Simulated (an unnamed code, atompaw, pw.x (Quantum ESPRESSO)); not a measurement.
# lithium: does the PAW (atompaw) potential hold in the solid?

```
Element                 : Li
Generator               : atompaw 4.2.0.5
Type                    : PAW
Functional              : PBE
Relativity              : scalar-relativistic
Frozen core             : [He]
Valence charge          : 1
Reference configuration : 2s1 2p0
Partial waves           : 2s (bound): rc 3.00 bohr; 2s channel at 0.65 Ry: rc 3.00 bohr; 2p (bound, empty): rc 3.00 bohr; 2p channel at 0.45 Ry: rc 3.00 bohr; 3d channel at 0.35 Ry: rc 3.00 bohr; 3d channel at 2.9 Ry: rc 3.00 bohr
Local potential         : vpsmatchnc scheme with l = 3 at 0 Ry, radius 2.75 bohr
Core correction         : smooth core density matched at 2.75 bohr
Augmentation charge     : sinc compensation charge, radius 2.15 bohr; PAW radius 3.00 bohr; waves and projectors: custom polynom2 7 10 vanderbiltortho
```

Atomic tests: cutoffs needed: 6 Ry and 6 Ry (the cutoffs (Ry, on a coarse ladder) from which the occupation-weighted sum of valence levels, in a spherical-Bessel basis at the reference potential, stays within 10 and 1 mRy of its value at 400 Ry); ghost test: no extra level below or beside the all-electron valence levels (s, p, d, f tested) (spherical-Bessel basis up to 400 Ry, 20 bohr box); lowest eigenvalue of the overlap operator: 0.86 (s channel).

Crystal test: diamond Li in pw.x 7.5, no spin, 8³ k-points, Fermi–Dirac smearing 0.01 Ry, cutoffs 40/400 Ry. The reference is all-electron LAPW (unnamed code) with the same functional, mesh and smearing; V0 and B0 come from Birch–Murnaghan fits to the pressures at five volumes. Errors are pseudo minus all-electron; Δ is the rms difference of the E(V) curves that follow from these fits, minima aligned, over ±6 % about the mean V0. Mesh and smearing are coarse, so the numbers serve the comparison and aren't converged zero-temperature values; the lattice is a test structure that the element need not adopt.

| V (Å³/atom) | P all-electron (GPa) | P pseudo (GPa) |
| --- | --- | --- |
| 24.857 | 0.28 | 0.39 |
| 25.511 | 0.12 | 0.21 |
| 26.165 | -0.02 | 0.06 |
| 26.819 | -0.14 | -0.08 |
| 27.473 | -0.26 | -0.20 |

All-electron: a0 = 5.932 Å (V0 = 26.09 Å³/atom), B0 = 5.4 GPa.

Pseudopotential: mean pressure error (GPa): +0.08; a0 (Å): 5.958; a0 error (%): +0.45; B0 error (%): +5.5; Δ (meV/atom): 0.4. The largest radius (3.00 bohr) exceeds half the bond length (2.43 bohr), so the spheres overlap, which is one possible source of error among others.

Problem. At the middle volume, how do free energy and pressure move when the wave cutoff is lowered (ecutrho held at 400 Ry)?

Solution.

```tsv
cutoff (Ry)	shift of F (meV/atom)	shift of P (GPa)
18	+0.6	+0.00
24	+0.4	-0.00
32	+0.1	+0.00
```

Input at the middle volume:

```
&control
  calculation='scf', prefix='x', pseudo_dir='./', outdir='./tmp', tstress=.true., disk_io='low'
/
&system
  ibrav=0, nat=2, ntyp=1, ecutwfc=40, ecutrho=400, nbnd=8,
  occupations='smearing', smearing='fd', degauss=0.01
/
&electrons
  conv_thr=1e-09, mixing_beta=0.4, electron_maxstep=70
/
ATOMIC_SPECIES
Li 1.0 Li.UPF
CELL_PARAMETERS angstrom
  0.00000000 2.96874968 2.96874968
  2.96874968 0.00000000 2.96874968
  2.96874968 2.96874968 0.00000000
ATOMIC_POSITIONS crystal
Li 0.0000 0.0000 0.0000
Li 0.2500 0.2500 0.2500
K_POINTS automatic
8 8 8 0 0 0
```

```bash
pw.x < Li.scf.in > Li.scf.out
```

Lines of the output:

```
Message from routine setup:
     using ibrav=0 with symmetry is DISCOURAGED, use correct ibrav instead
     lattice parameter (alat)  =       7.9339  a.u.
     unit-cell volume          =     353.1403 (a.u.)^3
     number of electrons       =         2.00
     number of Kohn-Sham states=            8
     kinetic-energy cutoff     =      40.0000  Ry
     charge density cutoff     =     400.0000  Ry
     scf convergence threshold =      1.0E-09
     Exchange-correlation= SLA PW PBX PBC
     number of k points=    29  Fermi-Dirac smearing, width (Ry)=  0.0100
     iteration #  1     ecut=    40.00 Ry     beta= 0.40
     total energy              =      -7.59105819 Ry
     estimated scf accuracy    <       0.00110523 Ry
     iteration #  2     ecut=    40.00 Ry     beta= 0.40
     total energy              =      -7.60947033 Ry
     estimated scf accuracy    <       0.00021047 Ry
     iteration #  3     ecut=    40.00 Ry     beta= 0.40
     c_bands:  1 eigenvalues not converged
     c_bands:  1 eigenvalues not converged
     total energy              =      -7.60510669 Ry
     estimated scf accuracy    <       0.00006316 Ry
     iteration #  4     ecut=    40.00 Ry     beta= 0.40
     c_bands:  1 eigenvalues not converged
     total energy              =      -7.60473437 Ry
     estimated scf accuracy    <       0.00003801 Ry
     iteration #  5     ecut=    40.00 Ry     beta= 0.40
     c_bands:  1 eigenvalues not converged
     total energy              =      -7.60478978 Ry
     estimated scf accuracy    <       0.00003060 Ry
     iteration #  6     ecut=    40.00 Ry     beta= 0.40
     total energy              =      -7.60481343 Ry
     estimated scf accuracy    <       0.00000208 Ry
     iteration #  7     ecut=    40.00 Ry     beta= 0.40
     total energy              =      -7.60479941 Ry
     estimated scf accuracy    <       0.00008018 Ry
     iteration #  8     ecut=    40.00 Ry     beta= 0.40
     total energy              =      -7.60479024 Ry
     estimated scf accuracy    <       0.00002546 Ry
     iteration #  9     ecut=    40.00 Ry     beta= 0.40
     total energy              =      -7.60479121 Ry
     estimated scf accuracy    <          3.7E-09 Ry
     iteration # 10     ecut=    40.00 Ry     beta= 0.40
     total energy              =      -7.60479144 Ry
     estimated scf accuracy    <          6.2E-09 Ry
     iteration # 11     ecut=    40.00 Ry     beta= 0.40
     total energy              =      -7.60479130 Ry
     estimated scf accuracy    <       0.00000068 Ry
     iteration # 12     ecut=    40.00 Ry     beta= 0.40
     total energy              =      -7.60479132 Ry
     estimated scf accuracy    <          3.3E-09 Ry
     iteration # 13     ecut=    40.00 Ry     beta= 0.40
     total energy              =      -7.60479132 Ry
     estimated scf accuracy    <       0.00000001 Ry
     iteration # 14     ecut=    40.00 Ry     beta= 0.40
     total energy              =      -7.60479132 Ry
     estimated scf accuracy    <          6.5E-09 Ry
     iteration # 15     ecut=    40.00 Ry     beta= 0.40
     total energy              =      -7.60479132 Ry
     estimated scf accuracy    <          3.9E-09 Ry
     iteration # 16     ecut=    40.00 Ry     beta= 0.40
     total energy              =      -7.60479132 Ry
     estimated scf accuracy    <       0.00000002 Ry
     iteration # 17     ecut=    40.00 Ry     beta= 0.40
     the Fermi energy is     0.0068 ev
!    total energy              =      -7.60479132 Ry
     estimated scf accuracy    <          6.0E-11 Ry
     smearing contrib. (-TS)   =      -0.00364042 Ry
     convergence has been achieved in  17 iterations
          total   stress  (Ry/bohr**3)                   (kbar)     P=        0.60
```

The run at the middle volume (29 k-points, 17 iterations) took about 18 s on one core of a shared host (Intel(R) Xeon(R) 6975P-C, 192 threads, 378 GiB, load 79).
